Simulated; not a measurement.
The cell was built from the rocksalt type and relaxed in the same program, and has space group Fm-3m; it needn't be a known or the stable phase.

An input for ScBi: DFT, PBE, PAW with the program's default frozen-core files, scalar-relativistic.

Command: `dft run input.yaml --threads 1 --pin off --max-ram 2048MiB --backend cpu --events-out ev --progress --plain --runs-dir out` The run took about 14 s on 1 thread of a shared machine.

```yaml
crystal:
  lattice:
    - [0.0, 3.0153807722, 3.0153807722]
    - [3.0153807722, 0.0, 3.0153807722]
    - [3.0153807722, 3.0153807722, 0.0]
  atoms:
    - { symbol: Sc, position: [0.0, 0.0, 0.0] }
    - { symbol: Bi, position: [0.5, 0.5, 0.5] }
kpoints:
  mp_grid: { grid: [10, 10, 10] }
  band_path:
    path:
      - [0.0, 0.0, 0.0]
      - [0.5, 0.0, 0.5]
      - [0.625, 0.25, 0.625]
      - [0.375, 0.375, 0.75]
      - [0.0, 0.0, 0.0]
      - [0.5, 0.5, 0.5]
      - [0.5, 0.25, 0.75]
      - [0.5, 0.0, 0.5]
    npoints: 8
scf:
  occupations: { method: fermi_dirac, width: 0.05 }
hamiltonian:
  xc: pbe
  pseudopotentials: { kind: paw }
output:
  forces: true
  stress: true
  eigenvalues: true
  efg: { contact_densities: true }
  populations: true
  bader: true
  dos: { projected: true, de: 0.2, e_range: [-14, 8] }
  write_density: true
  write_potential: true
  elf: true
  volumetric_format: npy
```

Set-up and iterations as logged by the program (the results part is left out, to be predicted):

```
Engine: dft
Pseudopotentials: kind: paw
Pseudopotential: Sc, paw, valence charge 11, recommended cutoff 420 eV (normal)
Pseudopotential: Bi, paw, valence charge 15, recommended cutoff 420 eV (normal)
Functional definition: PBE
  parameter kappa = 0.804
  parameter beta = 0.06672455060314922
  exchange = pbe_x(kappa = kappa, mu = beta*pi^2/3)
  correlation = pbe_c(beta = beta)
Crystal: 2 atoms, lattice volume = 54.835 Å³
Basis set: ecut = 420 eV, 1067 PW (Γ), exchange–correlation on 60×60×60 points (8 copies of the dense FFT grid, shifted against one another)
Bands: 17, of which v1, the nominal top of the filled ones, is band 13 counted from 1 (12 counted from 0)
Symmetry: 48 space group operations
Space group: Fm-3m (ITA 225), of the structure as read, at distance tolerance 3.8e-5 Å
k-points: 47 of 1000
Non-local potential: Sc, projectors of the file, l = 0: 3, l = 1: 2, l = 2: 3, l = 3: 1
Non-local potential: Bi, projectors of the file, l = 0: 2, l = 1: 2, l = 2: 2, l = 3: 2
PAW form: soft (Blöchl's): semilocal exchange-correlation on the pseudo side does not see the compensation charge
PAW one-centre angular grid: Sc, 590 points (default); XC on 64 Gauss nodes
PAW one-centre angular grid: Bi, 590 points (default); XC on 64 Gauss nodes
Initial density: superposition of atomic densities (neutral atoms: chi_scale 0, normalization atom), corrected by the library's trained network
Initial wavefunctions: pseudopotential atomic-orbital guess
Functional: x = pbe(κ = 0.804, μ = 0.2195149727645171), c = pbe(β = 0.06672455060314922)
SCF iter   1: F=—  HF=-14533.726069 eV  |F-HF|=—  |Δ(HF+E_count)|=         —  Δρ=1.81e-3  dr2=3.01e-3  ethr=1.77e-3  ⟨swp⟩=4.5  Hψ=3395  notcnv=0
SCF iter   2: F=—  HF=-14533.725981 eV  |F-HF|=—  |Δ(HF+E_count)|=   8.79e-5  Δρ=6.86e-4  dr2=3.14e-4  ethr=1.16e-5  ⟨swp⟩=2.6  Hψ=1714  notcnv=0
SCF iter   3: F=—  HF=-14533.726052 eV  |F-HF|=—  |Δ(HF+E_count)|=   7.14e-5  Δρ=3.91e-4  dr2=9.58e-5  ethr=1.21e-6  ⟨swp⟩=1.9  Hψ=872  notcnv=0
SCF iter   4: F=—  HF=-14533.726067 eV  |F-HF|=—  |Δ(HF+E_count)|=   1.43e-5  Δρ=7.45e-5  dr2=5.34e-6  ethr=3.68e-7  ⟨swp⟩=2.0  Hψ=978  notcnv=0
SCF iter   5: F=—  HF=-14533.726067 eV  |F-HF|=—  |Δ(HF+E_count)|=   1.15e-7  Δρ=1.86e-5  dr2=2.02e-7  ethr=2.05e-8  ⟨swp⟩=2.8  Hψ=1289  notcnv=0
SCF iter   6: F=-14533.726067 eV  HF=-14533.726067 eV  |F-HF|=2.53e-8  |Δ(HF+E_count)|=   8.60e-8  Δρ=7.15e-6  dr2=2.45e-8  ethr=3.85e-10  ⟨swp⟩=9.0  Hψ=5221  notcnv=0
```

Q: What pressure will this run report?

A: -0.01 GPa (positive in compression).

Q: Is there a band gap?

A: none: bands cross the Fermi level, a metal.
